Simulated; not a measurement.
# MnRh (P1): convergence with ecutrho ratio

Aim: find how far ecutrho ratio must go before the results for MnRh settle, at PBEsol. This setting moves, with any that are tied to it; all else stays.

All numbers are computed with an electronic-structure code; they aren't measurements. Logs are shortened: lines on timing, memory, paths and dates and some standing lists are left out, and cuts for length are marked.

## Step 1: The cell of the first run

The typed cell holds 2 atoms: a = 3.185 Å, b = 3.185 Å, c = 3.185 Å, α = 60.00°, β = 60.00°, γ = 60.00°.

The cell was built by a generator and needn't be a form met in nature.

The cell isn't the ideal one: atoms moved at random, drawn with an rms of 0.05 Å.

## Step 2: With ecutrho ratio 4

The input, input.yaml:

```yaml
crystal:
  lattice:
    - [0.0, 2.25207231, 2.25207231]
    - [2.25207231, 0.0, 2.25207231]
    - [2.25207231, 2.25207231, 0.0]
  atoms:
    - { symbol: Mn, position: [0.001969, 0.006522, -0.010822], spin: 4.0 }
    - { symbol: Rh, position: [0.778297, 0.738011, 0.740239], spin: 0.6 }
hamiltonian:
  xc: pbesol
  pseudopotentials: { kind: paw }
magnetization:
  spin_polarized: true
kpoints:
  mp_grid: { grid: [7, 7, 7] }
scf:
  occupations: { method: cold, width: 0.1 }
output:
  forces: true
  stress: true
  eigenvalues: true
basis:
  ecutrho_ratio: 4
```

Potentials or basis: built-in PAW.

On the command line:

```sh
dft run input.yaml --threads 2 --pin off --max-ram 5632MiB --backend cpu --events-out ev --progress --plain --runs-dir out
```

Log:

```text
Warning: RAYON_NUM_THREADS=2 ignored (pool sized by the plan → 2); use --threads N
Engine: dft, aarch64-unknown-linux-gnu
Pseudopotentials: kind: paw
Pseudopotential: Mn, paw, valence charge 15, recommended cutoff 420 eV (normal), Mn.paw
Pseudopotential: Rh, paw, valence charge 17, recommended cutoff 420 eV (normal), Rh.paw
Functional definition: PBEsol
  exchange = pbesol_x
  correlation = pbesol_c
Crystal: 2 atoms, lattice volume = 22.844 Å³
Basis set: ecut = 420 eV, 459 PW (Γ), exchange–correlation on 48×48×48 points (8 copies of the dense FFT grid, shifted against one another)
Bands: 23, of which v1, the nominal top of the filled ones, is band 16 counted from 1 (15 counted from 0)
Symmetry: 1 space group operations
Space group: P1 (ITA 1), of the structure as read, at distance tolerance 2.8e-5 Å
Magnetic group: BNS 1.1 (UNI 1), of the structure as read, at distance tolerance 2.8e-5 Å
k-points: 172 of 343 (time reversal used)
Non-local potential: Mn, projectors of the file, l = 0: 3, l = 1: 2, l = 2: 3, l = 3: 1
Non-local potential: Rh, projectors of the file, l = 0: 3, l = 1: 2, l = 2: 2, l = 3: 1
PAW form: soft (Blöchl's): semilocal exchange-correlation on the pseudo side does not see the compensation charge
PAW frozen core: Mn, regenerated for the run's functional, and the local potential with it (the file was generated under x = pbe(κ = 0.804, μ = 0.2195149727645171), c = pbe(β = 0.06672455060314922))
PAW frozen core: Rh, regenerated for the run's functional, and the local potential with it (the file was generated under x = pbe(κ = 0.804, μ = 0.2195149727645171), c = pbe(β = 0.06672455060314922))
PAW one-centre angular grid: Mn, 590 points (default); XC on 64 Gauss nodes
PAW one-centre angular grid: Rh, 590 points (default); XC on 64 Gauss nodes
Initial density: superposition of atomic densities (chi_scale 0.1, normalization cell)
Starting moments: Σ|m| = 4.6 μB on 2 of 2 sites
Initial wavefunctions: pseudopotential atomic-orbital guess
Functional: x = pbesol(κ = 0.804, μ = 0.12345679012345678), c = pbesol(β = 0.046)
SCF iter   1: F=—  HF=-10197.247822 eV  |F-HF|=—  |Δ(HF+E_count)|=         —  Δρ=2.26e-1 (↑2.26e-1 ↓1.60e-1)  dr2=1.77e0  dr2_m=7.37e0  M=1.502 μB ∫|m|=1.564 μB  β_m=0.30  ethr=3.10e-3  ⟨swp⟩=5.6  Hψ=33973  notcnv=0
Mixer restart at iter 1: flushing history
preconditioner: auto → Kerker (q_TF=auto, 2.886 Å⁻¹)  [metal: Δε(μ)=0.001 eV  Ē_g=10.701 eV  σ=0.100 eV  W_gap=0.00  n_scr=14 (ndim 8)  ℏωp=31.1 eV  f_vac=0.000  D(μ)=2.46/eV (n_scr^D=26)]
spin=Collinear: Kerker preconditioning applied to the charge; magnetization (m = ρ↑ − ρ↓) channel mixes plain (no charge-response kernel on spin).
SCF iter   2: F=—  HF=-10197.146593 eV  |F-HF|=—  |Δ(HF+E_count)|=   1.01e-1  Δρ=1.59e-1 (↑1.59e-1 ↓1.58e-1)  dr2=6.56e-1  dr2_m=5.05e0  M=1.099 μB ∫|m|=1.174 μB  β_m=0.65  ethr=3.10e-3  ⟨swp⟩=2.0  Hψ=12490  notcnv=0  defer=490
SCF iter   3: F=—  HF=-10201.288389 eV  |F-HF|=—  |Δ(HF+E_count)|=    4.14e0  Δρ=6.66e-2 (↑6.66e-2 ↓4.00e-2)  dr2=2.06e-1  dr2_m=5.25e-1  M=0.207 μB ∫|m|=0.242 μB  β_m=0.71  ethr=2.05e-3  ⟨swp⟩=3.2  Hψ=16833  notcnv=0  defer=490
SCF iter   4: F=—  HF=-10201.053347 eV  |F-HF|=—  |Δ(HF+E_count)|=   2.35e-1  Δρ=1.71e-2 (↑1.71e-2 ↓1.37e-2)  dr2=2.19e-1  dr2_m=6.80e-3  M=-0.005 μB ∫|m|=0.023 μB  β_m=0.71  ethr=6.45e-4  ⟨swp⟩=3.1  Hψ=18057  notcnv=0  defer=479
SCF iter   5: F=—  HF=-10201.039399 eV  |F-HF|=—  |Δ(HF+E_count)|=   1.39e-2  Δρ=5.59e-3 (↑5.59e-3 ↓3.20e-3)  dr2=8.15e-3  dr2_m=1.05e-3  M=0.010 μB ∫|m|=0.016 μB  β_m=0.85  ethr=6.45e-4  ⟨swp⟩=2.0  Hψ=10466  notcnv=0  defer=479
SCF iter   6: F=—  HF=-10201.053911 eV  |F-HF|=—  |Δ(HF+E_count)|=   1.45e-2  Δρ=5.56e-3 (↑5.56e-3 ↓4.77e-3)  dr2=1.68e-2  dr2_m=5.08e-5  M=0.002 μB ∫|m|=0.004 μB  β_m=0.85  ethr=2.55e-5  ⟨swp⟩=2.3  Hψ=14107  notcnv=0  defer=462
SCF iter   7: F=—  HF=-10201.054418 eV  |F-HF|=—  |Δ(HF+E_count)|=   5.08e-4  Δρ=1.24e-3 (↑1.24e-3 ↓5.89e-4)  dr2=4.95e-4  dr2_m=3.81e-5  M=0.000 μB ∫|m|=0.002 μB  β_m=0.92  ethr=2.55e-5  ⟨swp⟩=2.9  Hψ=14635  notcnv=0  defer=484
SCF iter   8: F=—  HF=-10201.054534 eV  |F-HF|=—  |Δ(HF+E_count)|=   1.16e-4  Δρ=3.73e-4 (↑2.46e-4 ↓3.73e-4)  dr2=6.73e-5  dr2_m=1.63e-6  M=-0.001 μB ∫|m|=0.001 μB  β_m=0.95  ethr=1.55e-6  ⟨swp⟩=2.3  Hψ=9829  notcnv=0  defer=483
SCF iter   9: F=—  HF=-10201.049733 eV  |F-HF|=—  |Δ(HF+E_count)|=         —  Δρ=2.70e-4 (↑2.54e-4 ↓2.70e-4)  dr2=1.95e-5  dr2_m=5.20e-8  M=-0.000 μB ∫|m|=0.000 μB  β_m=0.95  ethr=2.10e-7  ⟨swp⟩=2.6  Hψ=10597  notcnv=0  defer=483
Mixer restart at iter 9: flushing history
iteration 9: the input's own smearing fills from here on; a Gaussian of 0.1 eV has filled iterations ahead of it
SCF iter  10: F=—  HF=-10201.049729 eV  |F-HF|=—  |Δ(HF+E_count)|=   3.62e-6  S|Δr|=    0.00e0  Δρ=2.02e-4 (↑2.02e-4 ↓1.90e-4)  dr2=2.78e-5  dr2_m=1.09e-8  M=-0.000 μB ∫|m|=0.000 μB  β_m=0.77  ethr=6.10e-8  ⟨swp⟩=2.5  Hψ=12187  notcnv=0  defer=483
SCF iter  11: F=—  HF=-10201.049727 eV  |F-HF|=—  |Δ(HF+E_count)|=   2.43e-6  S|Δr|=    0.00e0  Δρ=1.23e-4 (↑1.13e-4 ↓1.23e-4)  dr2=1.11e-5  dr2_m=7.90e-9  M=-0.000 μB ∫|m|=0.000 μB  β_m=0.59  ethr=6.10e-8  ⟨swp⟩=2.9  Hψ=12181  notcnv=0  defer=483
SCF iter  12: F=—  HF=-10201.049725 eV  |F-HF|=—  |Δ(HF+E_count)|=   1.30e-6  S|Δr|=    0.00e0  Δρ=4.45e-5 (↑3.65e-5 ↓4.45e-5)  dr2=1.29e-6  dr2_m=4.79e-9  M=-0.000 μB ∫|m|=0.000 μB  β_m=0.79  ethr=3.48e-8  ⟨swp⟩=1.0  Hψ=7429  notcnv=0  defer=483
SCF iter  13: F=—  HF=-10201.049725 eV  |F-HF|=—  |Δ(HF+E_count)|=   1.52e-7  S|Δr|=    0.00e0  Δρ=8.30e-6 (↑4.86e-6 ↓8.30e-6)  dr2=2.93e-8  dr2_m=1.29e-9  M=-0.000 μB ∫|m|=0.000 μB  β_m=0.90  ethr=3.13e-10  ⟨swp⟩=8.4  Hψ=35412  notcnv=0
SCF iter  14: F=—  HF=-10201.049725 eV  |F-HF|=—  |Δ(HF+E_count)|=   2.77e-9  S|Δr|=    0.00e0  Δρ=2.64e-6 (↑1.17e-6 ↓2.64e-6)  dr2=2.15e-9  dr2_m=2.12e-10  M=-0.000 μB ∫|m|=0.000 μB  β_m=0.94  ethr=9.16e-11  ⟨swp⟩=3.0  Hψ=20225  notcnv=0
SCF iter  15: F=—  HF=-10201.049725 eV  |F-HF|=—  |Δ(HF+E_count)|=  1.93e-10  S|Δr|=    0.00e0  Δρ=1.06e-6 (↑4.28e-7 ↓1.06e-6)  dr2=3.47e-10  dr2_m=3.52e-11  M=-0.000 μB ∫|m|=0.000 μB  β_m=0.97  ethr=6.73e-12  ⟨swp⟩=2.3  Hψ=14917  notcnv=0
SCF iter  16: F=-10201.049725 eV  HF=-10201.049725 eV  |F-HF|=1.09e-11  |Δ(HF+E_count)|=  3.27e-11  S|Δr|=    0.00e0  Δρ=2.82e-7 (↑2.82e-7 ↓1.34e-7)  dr2=2.01e-11  dr2_m=2.91e-12  M=-0.000 μB ∫|m|=0.000 μB  ethr=1.09e-12  ⟨swp⟩=2.0  Hψ=14816  notcnv=0
SCF 1 converged in 16 iterations: F = -10201.049725 eV  dr2 = 2.01e-11
WARN: the starting moments were not kept: the SCF closed with an absolute magnetisation of 2.1e-6 μB, where they sum to 4.6 μB in size (2 sites). That is at most 0.1 of that sum. Measured as dr2_m measures the in/out step, that magnetisation stands 5.5e-12 eV from none, at or under the dr2_threshold of 1.0e-7 eV: it is no larger than a step whose dr2_m would equal this threshold. The system may hold no moment; this SCF shows only that its start led to no more than that. To try another start: raise the starting moments (crystal.atoms[].spin, magnetization.per_species, magnetization.initial_magnetization, or on a non-collinear deck that types none of these the spinor_matrix: blocks that start its atoms; where the total moment is fixed, keep their sum and leave initial_magnetization as it is; typed ones take the place of any that the run laid by itself, positive ones on a crystal's lanthanoids without a Hubbard term where scf.initial_density.shell_occupations: [] is typed) or, if the notice of its spin-set hold's release reads "site moments contracting" or "site moments show no strong build", lengthen the hold (scf.mixing.spin_hold: { on: { confirm: 4 } }). Each may lead to a state that holds a moment. A second SCF, from the converged charge density, with the starting moments and any scf.initial_density.shell_occupations laid on it anew, would have followed, and was not run: the deck does not ask for one (magnetization.retry_lost_moments is false, the default). To let it run, set magnetization.retry_lost_moments: true and run the deck again, where that key's refused combinations let it; where memory then withholds it, that run's warning says so.
this state was not tested for a lower state beside it, because cold or Methfessel-Paxton smearing, or corrected tetrahedra, fill the levels in a way that the test cannot read (fill_not_monotonic; see scf.lower_state_search)
SCF converged after 16 iterations
Magnetization: -0.0000 μB (16.0000 up, 16.0000 down)
Absolute magnetization: 0.0000 μB (∫|ρ↑−ρ↓|, with the PAW one-centre terms)
Spin contamination: 0.0000 ħ² per cell (⟨S²⟩ above its minimum at these occupations)
Per-site moments (μB) at R_I (Å): [(-1.6659845828534446e-6, 0.7850257533992668), (1.0213242616672221e-9, 0.7850257533992668)]
Free energy (F): -10201.049725 eV
Harris-Foulkes:  -10201.049725 eV  (|F-HF|=1.09e-11)
Internal energy: -10201.053438 eV  (E = F + TS)
E sigma→0 (E₀):  -10201.050963 eV
Entropy (-TS):   0.003713 eV (1.856 meV/atom)
Fermi energy:    23.711474 eV
Step filling:    the computed levels leave a gap of 0.0000 eV = 0.0 smearing widths at the electron count; against every level under it full and every level over it empty, smearing changes F+E_penalty+E_count by +1.478 meV and its σ→0 estimate by +0.240 meV
--- Per-component energies (eV) ---
  E_band       = -203.706331
  E_kinetic    = 911.284070
  E_local      = -3613.668600  (includes V_loc(G=0)·N_el)
  E_nonlocal   = 612.819097
  E_hartree    = 1449.772234
  E_xc         = -341.982013
  E_vxc        = -434.452336  (∫ρ·V_xc dr)
  E_paw        = -4800.724440  (= ΣΔE_a)
  E_vpaw       = -579.233754  (= ΣTr[D̂ρ^β])
  E_aug_tail   = 0.000871  (compensation charges beyond the density's cutoff)
  E_ewald      = -4419.000508
  E_core_change = 0.445850  (= ΣΔE_core)
  E_smearing   = 0.003713  (= −TS)
  E_closure    = 0.000000  (closes the sum)
  Σ components = -10201.049725   (vs F -10201.049725, Δ=0.00e0)
--- Forces (eV/Å), atoms counted from 1 ---
  atom   1  Mn    -0.98560126     1.66613638     0.15899108
  atom   2  Rh     0.98560398    -1.66613284    -0.15899001
  max |Σ_I F_I| component: 3.54e-6 eV/Å
--- Stress (GPa, compression-positive) ---
      164.671994       6.671566      23.019043
        6.671565     163.053107     -14.806886
       23.019043     -14.806886     165.483579
  P = ⅓ Tr σ = 164.4029 GPa (1644.029 kbar)
--- Band table (eV; the first three rows and the last of 344) ---
  k-point 0 ↑: bands = ["-56.8276", "-54.7560", "-25.8588", "-25.4932", "-24.9419", "-23.5459", "-23.2982", "-23.1467", "15.3328", "17.4317", "17.4876", "18.4211", "18.6318", "18.7402", "23.1134", "23.2478", "23.5742", "26.3907", "26.4457", "38.7466", "38.7985", "39.0107", "39.2924"]
  k-point 1 ↑: bands = ["-56.7759", "-54.8140", "-25.9047", "-25.4957", "-25.0102", "-23.4931", "-23.2753", "-23.0896", "15.8652", "17.2438", "17.2953", "18.5484", "18.8762", "19.0093", "22.8030", "23.1194", "23.4560", "26.3712", "26.4231", "36.2207", "39.0846", "39.2360", "39.4368"]
  k-point 2 ↑: bands = ["-56.6472", "-54.9570", "-26.0050", "-25.4898", "-25.1633", "-23.3795", "-23.2277", "-22.9659", "16.8464", "17.1707", "17.3011", "19.0023", "19.0435", "19.1497", "21.9394", "23.4841", "23.5098", "26.2321", "26.2569", "32.7875", "36.9043", "39.2235", "39.2911"]
  k-point 171 ↓: bands = ["-56.5396", "-55.0699", "-26.0857", "-25.7591", "-25.0372", "-23.5322", "-22.9903", "-22.8297", "16.9004", "17.3965", "17.5863", "19.0018", "19.3564", "20.9038", "22.6881", "23.5104", "24.1582", "25.4363", "25.9427", "27.9857", "35.0190", "36.8816", "37.4599"]
```

Wall time 15 s (2 threads of Arm Neoverse V2, shared host); peak memory 0.47 GiB.

What came out:

```yaml
Free_energy: -10201.0497 eV
Pressure: 164.4 GPa
Largest_force: 1.942 eV/Å
Band_gap_on_the_k_mesh: none (metal or under the smearing width)
Net_moment: 0.00 μB per cell
Absolute_moment: 0.00 μB per cell
```

## Step 3: With ecutrho ratio 5

input.yaml, as its differences from that of step 2:

```diff
@@ -22,2 +22,2 @@
 basis:
-  ecutrho_ratio: 4
+  ecutrho_ratio: 5
```

Potentials or basis: built-in PAW.

On the command line:

```sh
dft run input.yaml --threads 2 --pin off --max-ram 5632MiB --backend cpu --events-out ev --progress --plain --runs-dir out
```

It took 15 s on 2 threads of Arm Neoverse V2, shared host; peak memory 0.47 GiB.

Results:

| Quantity | Value |
| --- | --- |
| Free energy | -10201.0497 eV |
| Pressure | 164.4 GPa |
| Largest force | 1.942 eV/Å |
| Band gap on the k mesh | none (metal or under the smearing width) |
| Net moment | 0.00 μB per cell |
| Absolute moment | 0.00 μB per cell |

## Step 4: With ecutrho ratio 6

input.yaml, as its differences from that of step 3:

```diff
@@ -22,2 +22,2 @@
 basis:
-  ecutrho_ratio: 5
+  ecutrho_ratio: 6
```

On the command line:

```sh
dft run input.yaml --threads 2 --pin off --max-ram 5632MiB --backend cpu --events-out ev --progress --plain --runs-dir out
```

Run time: 15 s. Hardware: 2 threads of Arm Neoverse V2, shared host; peak memory 0.47 GiB.

What came out:

```
Free energy            : -10201.0497 eV
Pressure               : 164.4 GPa
Largest force          : 1.942 eV/Å
Band gap on the k mesh : none (metal or under the smearing width)
Net moment             : 0.00 μB per cell
Absolute moment        : 0.00 μB per cell
```

## Step 5: With ecutrho ratio 8

input.yaml, as its differences from that of step 4:

```diff
@@ -22,2 +22,2 @@
 basis:
-  ecutrho_ratio: 6
+  ecutrho_ratio: 8
```

On the command line:

```sh
dft run input.yaml --threads 2 --pin off --max-ram 5632MiB --backend cpu --events-out ev --progress --plain --runs-dir out
```

Wall time 15 s (2 threads of Arm Neoverse V2, shared host); peak memory 0.49 GiB.

The run converged. Its results:

- Free energy: -10201.0497 eV
- Pressure: 164.4 GPa
- Largest force: 1.942 eV/Å
- Band gap on the k mesh: none (metal or under the smearing width)
- Net moment: 0.00 μB per cell
- Absolute moment: 0.00 μB per cell

## Step 6: With ecutrho ratio 10

input.yaml, as its differences from that of step 5:

```diff
@@ -22,2 +22,2 @@
 basis:
-  ecutrho_ratio: 8
+  ecutrho_ratio: 10
```

Potentials or basis: built-in PAW.

On the command line:

```sh
dft run input.yaml --threads 2 --pin off --max-ram 5632MiB --backend cpu --events-out ev --progress --plain --runs-dir out
```

It took 15 s on 2 threads of Arm Neoverse V2, shared host; peak memory 0.51 GiB.

The run converged. Its results:

```yaml
Free_energy: -10201.0497 eV
Pressure: 164.4 GPa
Largest_force: 1.942 eV/Å
Band_gap_on_the_k_mesh: none (metal or under the smearing width)
Net_moment: 0.00 μB per cell
Absolute_moment: 0.00 μB per cell
```

## Step 7: With ecutrho ratio 12

input.yaml, as its differences from that of step 6:

```diff
@@ -22,2 +22,2 @@
 basis:
-  ecutrho_ratio: 10
+  ecutrho_ratio: 12
```

On the command line:

```sh
dft run input.yaml --threads 2 --pin off --max-ram 5632MiB --backend cpu --events-out ev --progress --plain --runs-dir out
```

Run time: 15 s. Hardware: 2 threads of Arm Neoverse V2, shared host; peak memory 0.53 GiB.

Results (log left out):

* Free energy: -10201.0497 eV
* Pressure: 164.4 GPa
* Largest force: 1.942 eV/Å
* Band gap on the k mesh: none (metal or under the smearing width)
* Net moment: 0.00 μB per cell
* Absolute moment: 0.00 μB per cell

## Step 8: Summary

```csv
ecutrho ratio,"energy less the tightest run, at zero smearing (meV/atom)",SCF cycles,CPU time (s),peak memory (GiB)
4,-0.02,16,29,0.47
5,-0.01,16,29,0.47
6,0.00,16,29,0.47
8,0.00,16,29,0.49
10,0.00,16,29,0.51
12,0.00,16,30,0.53
```

Against the tightest run, the energy stays within 1 meV/atom from 4 on. The tightest run that finished is the yardstick and may itself not be fully converged.

Caveats: the starting moments collapsed, and a magnetic state may lie lower; the PAW data sets come from PBE, with cores solved anew for the run's functional, which leaves a small shift of forces and pressure; the starting moments weren't kept.
